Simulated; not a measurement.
SnS (zincblende), relaxed with r2SCAN in a PAW code: the symmetry is F-43m (No. 216, cubic); a = 6.480 Å in the conventional setting, 34.02 Å³ an atom. Around Sn lie 4 S at 2.81 Å; around S lie 4 Sn at 2.81 Å. The cell was then strained (x, y and z are the cube axes), with the atoms relaxed again; stress is positive in compression. The cell comes from a prototype generator: it can be a known phase or a hypothetical one. Spin polarisation is off.

- Uniaxial +2.02 % along z, other directions held: r2SCAN's stress changes by -0.75 GPa along the strain and -0.75 GPa across it.
- Isotropic +1.5 % on every length: the pressure changes by -1.56 GPa, and the HSE06 gap (W → X) goes from 0.471 to 0.642 eV.
- Epitaxial strain of +1.15 % in the (001) plane: the free normal strain is -2.59 % and the in-plane stress changes by +0.11 GPa.
- Uniaxial strain of -0.85 % along [111], atoms relaxed: the xy stress changes by -0.110 GPa.

Q: Estimate C₁₁, C₁₂ and the bulk modulus from the uniaxial step.

A: With compression positive, C₁₁ ≈ −Δσ∥/ε = (+0.75)/(+0.0202) = 37 GPa and C₁₂ ≈ (+0.75)/(+0.0202) = 37 GPa; B = (C₁₁ + 2C₁₂)/3 = 37 GPa. A one-sided step carries third-order terms: it reads low by some per cent.

Q: What bulk modulus does the isotropic step give?

A: Δ ln V = 3 ln(1.0150) = +0.0447, so B ≈ −ΔP/Δ ln V = 35 GPa, against 37 GPa from C₁₁ and C₁₂; one-sided steps of finite size carry third-order terms.

Q: Give the volume deformation potential of that gap and its pressure coefficient.

A: a_V = ΔE_g/Δ ln V = (+0.171)/(+0.0447) = +3.83 eV; dE_g/dP = −a_V/B = -110 meV/GPa, with HSE06's gap and r2SCAN's modulus.

Q: What do the film's normal strain and stress say about the elastic constants?

A: ε⊥/ε∥ = (-0.0259)/(+0.0115) = -2.25, which linear elasticity sets to −2C₁₂/C₁₁ = -2.00 from the uniaxial step. The biaxial modulus is M = −Δσ/ε∥ = -10 GPa (C₁₁ + C₁₂ − 2C₁₂²/C₁₁ = 0 GPa).

Q: How much elastic energy does the film store, with 34.02 Å³ an atom?

A: u = M ε∥² = −Δσ ε∥ = -0.11 × (+0.0115) = -0.0013 GPa, and 1 GPa Å³ is 6.2415 meV: -0.27 meV an atom. The total energies of the two runs differ by -0.36 meV an atom.

Q: Estimate C₄₄.

A: A strain ε along [111] has ε_xy = ε/3 = -0.00283, an engineering shear of 2ε/3, so C₄₄ ≈ −Δσ_xy/(2ε/3) = -19 GPa. It is negative, so this structure is mechanically unstable against that shear.

Spin-orbit coupling is left out, which matters wherever the heavy atoms make up the band edges.

Where an edge lies off the special points, it is a point of the mesh or the k point where a search put PBE's edge or least direct gap, reused for the other functionals, whose own edges may lie a little apart.

Wall-clock times with 2 atoms in the input: r2SCAN single point (5 runs), 4.7 to 9.8 s each on 2 to 4 threads; HSE06 single point (2 runs), 79 s to 1.8 min each on 2 threads. They ran on Arm Neoverse N1 (where recorded). Each time covers all that its run computed. Some hosts were shared, and the program was a development build.
